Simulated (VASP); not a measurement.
# Ti: relaxation of the cell

Ti, Im-3m (no. 229), 1 atom in the cell. AM05; PAW potentials Ti_sv_GW (PBE set).

What the run is for: choice of potentials; Relaxation passes: 2.

## Input

INCAR.step1:
```
SYSTEM = Ti
ALGO = Normal
EDIFF = 1E-7
EDIFFG = -0.005
ENCUT = 580
GGA = AM
GGA_COMPAT = .False.
IBRION = 2
ISIF = 3
ISMEAR = 1
LASPH = .True.
LCHARG = .False.
LREAL = .False.
LWAVE = .False.
NELM = 120
NELMIN = 4
NSW = 60
PREC = Accurate
SIGMA = 0.1
```

INCAR.step3, as INCAR.step1 but for:
```
- EDIFFG = -0.005
- IBRION = 2
- ISIF = 3
- NELMIN = 4
- NSW = 60
+ ISIF = 2
```

KPOINTS:
```
k-points
0
Gamma
  14 14 14
```

POSCAR.step1:
```
Ti
1.0
   -1.6410000000      1.6410000000      1.6410000000
    1.6410000000     -1.6410000000      1.6410000000
    1.6410000000      1.6410000000     -1.6410000000
Ti
1
Direct
    0.0000000000      0.0000000000      0.0000000000
```

Commands (each step's output is kept before the next begins):
```
cat potpaw_PBE.64/Ti_sv_GW/POTCAR > POTCAR
cp INCAR.step1 INCAR
cp POSCAR.step1 POSCAR
mpirun -np 1 vasp_std > vasp.out
cp CONTCAR POSCAR
mpirun -np 1 vasp_std > vasp.out
cp CONTCAR POSCAR
cp INCAR.step3 INCAR
mpirun -np 1 vasp_std > vasp.out
```

## Result

- Volume (A^3): 16.369
- Pressure left (GPa): 0.01
- Ionic steps: 6
- SCF steps in all: 68

Ionic steps, the passes one after another, each with its plane waves set up anew:

| Step | Energy (eV) | Volume (A^3/atom) | Pressure (GPa) | SCF steps |
|---|---|---|---|---|
| 1 | -10.18461 | 17.6761 | -7.56 | 12 |
| 2 | -10.20286 | 15.6276 | 5.91 | 10 |
| 3 | -10.21645 | 16.3985 | -0.02 | 8 |
| 4 | -10.20791 | 16.3985 | -0.19 | 12 |
| 5 | -10.20793 | 16.3525 | 0.12 | 7 |
| 6 | -10.20793 | 16.3690 | 0.00 | 7 |

The volume after each pass is 16.3985, 16.3690 A^3/atom.

VASP 6.6.1 took 77 s on 1 core (Intel Xeon 6975P-C (Granite Rapids)), a shared host.
